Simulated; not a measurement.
VO across functionals

```
V O
1.0
     0.00000    2.12274    2.12274
     2.12274    0.00000    2.12274
     2.12274    2.12274    0.00000
V O
1 1
Direct
  0.00000 0.00000 0.00000
  0.50000 0.50000 0.50000
```

Atom numbers follow the list: V1, O2.

The conventional cell has a = 4.245 Å, b = 4.245 Å, c = 4.245 Å, α = 90.00°, β = 90.00°, γ = 90.00°. Around V (atom 1) lie 6 O at 2.12 Å. O (atom 2) has 6 V at 2.12 Å as nearest neighbours.

The structure comes from a relaxation in the same program, started in the rocksalt type, and has space group Fm-3m. Whether it is a known phase or the ground state wasn't checked.

Semilocal functionals without U often leave such compounds metallic or with too small a gap, and the real magnetic order may differ.

Other magnetic orders may lie lower; this is the state that the run reached.

One fixed cell is solved with several functionals by LAPW (all electrons), scalar-relativistically. A positive pressure means that the functional wants a larger cell.

Numerical set-up: a Γ-centred 13×13×13 k mesh, Fermi–Dirac smearing of 0.03 eV, basis error target 0.5 meV/atom, spin-polarised from start moments V1 1.5 μB.

```
setting  P (GPa)  spin moment on V1 (μB)  lowest spin-up level at Γ above −25 eV, from the valence-band top or, without a gap, the Fermi level (eV)
    PBE     0.08                    1.52                                                                                                     -22.24
    LDA   -25.69                    0.54                                                                                                     -22.02
 PBEsol   -13.44                    1.21                                                                                                     -22.20
 r²SCAN    13.98                    2.33                                                                                                     -23.26
```

Timing: 4 timed runs behind this (inputs of 2 atoms) needed 39 s to 2.7 min of wall time each, on one thread (processor not recorded). The program was a development build.
